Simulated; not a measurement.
System: YbS (rock salt type), 2 atoms in the cell.

Computed with PBE, plane waves, PAW datasets (generated soft set 1) in a development build.

Cutoff 420 eV; k-mesh 6×6×6 Γ-centred; Fermi–Dirac smearing of 0.02 eV; no spin polarisation; no spin–orbit coupling.

```
CELL_PARAMETERS angstrom
0.00000 2.84000 2.84000
2.84000 0.00000 2.84000
2.84000 2.84000 0.00000
ATOMIC_POSITIONS crystal
Yb 0.00000 0.00000 0.00000
S 0.50000 0.50000 0.50000
```

**Question.** Is the cell under compression or tension, and by how much?

**Answer.** The pressure is -2.83 GPa, so at these settings the cell is stretched and would shrink.

**Question.** Metal or insulator on this mesh?

**Answer.** No gap opens on the mesh: the bands overlap.

The stress includes the program's correction for the finite plane-wave basis.

The k-mesh is modest, so these values aren't fully converged in k. The real crystal is a semiconductor; semilocal functionals such as PBE can close its gap, a known failure.
